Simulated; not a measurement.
A trial structure of BeTe4 was built thus: species swapped into a database cell of AlAu4 (C2/m, No. 12), with Be on the Al sites and Te on the Au sites. The dimensions are guesses.

```yaml
crystal:
  lattice:
    - [2.78363, -1.96783, 0.00000]
    - [2.78363, 1.96783, 0.00000]
    - [-1.11036, 0.00000, 12.48481]
  atoms:
    - { symbol: Be, position: [0.00000, 0.00000, 0.00000] }
    - { symbol: Te, position: [0.61306, 0.61306, 0.82195] }
    - { symbol: Te, position: [0.19871, 0.19871, 0.60595] }
    - { symbol: Te, position: [0.80129, 0.80129, 0.39405] }
    - { symbol: Te, position: [0.38694, 0.38694, 0.17805] }
```

Method: DFT PBE, scalar-relativistic, plane waves, PAW. Cutoff 420 eV, Gaussian smearing, Γ-centred meshes. Cell and atoms relax first on a coarse mesh, the cell is then made exact in the group found at 0.06 to 0.08 Å, and last on a converged mesh; the steps can't lower the symmetry of their start. No spin polarisation.

A guess keeps its type if space group and coordination stay and the shape of the cell changes little (axis ratios within about 15 %, angles within 6°); the volume may change.

Problem. Will the relaxed cell still be of the starting type?

Solution. It doesn't keep its type. The symmetry stays C2/m (No. 12). The volume per atom grows by 3.1 %, from 27.4 to 28.2 Å³. The shortest distance goes from 2.96 Å (Be–Te) to 2.52 Å (Be–Te). Counting neighbours within 15 % of an atom's shortest distance, the start has Be 6, Te 4/10 and the end Be 6, Te 1/3. In detail, at the end Be has 2 Te at 2.52 Å and 4 Te at 2.68 Å; Te on its first site has 1 Be at 2.52 Å and 2 Be at 2.68 Å; Te on its second site has 1 Te at 2.76 Å.

```xyz
5
Lattice="2.7966 -1.9179 0.0000 2.7966 1.9179 0.0000 -1.8058 0.0000 13.1391" Properties=species:S:1:pos:R:3 pbc="T T T"
Be    0.0000    0.0000    0.0000
Te    0.0960    0.0000   11.4912
Te   -0.8332    0.0000    7.9495
Te    4.6207    0.0000    5.1896
Te    3.6914    0.0000    1.6479
```

The zero of energy is the elements' standard structures at the same level; no fitted shifts are applied.

Problem. At what energy does it end?

Solution. +0.14 eV/atom. It can't be a ground state, since the elements alone are lower.

The last run used a 10×10×4 mesh (in the run's order of axes) for its 5-atom cell and Gaussian smearing of 0.10 eV. Weakly bound directions are ill-defined at this level, which has no dispersion term. These runs have no spin–orbit coupling, which can matter for Te. The reference form of Te is held partly by dispersion forces, which this level lacks. A structure relaxed within its symmetry needn't be a true minimum. Another cell of the same search, in R3m, lies 144 meV/atom lower, so this cell isn't the stable form at this level.

In counts of neighbours, a slash parts the counts of unlike sites.

Time and hardware: 3 of the runs behind this (PBE cell relaxation; inputs of 5 atoms) needed 63 s to 25 min of wall time each, on one thread of Intel Xeon at 2.7 GHz. Launch command: `dft run input.yaml --threads 1 --pin off --max-ram 2560MiB --backend cpu --events-out ev --progress --plain --runs-dir out`. The hosts were shared, so the times are rough. The program was a development build.
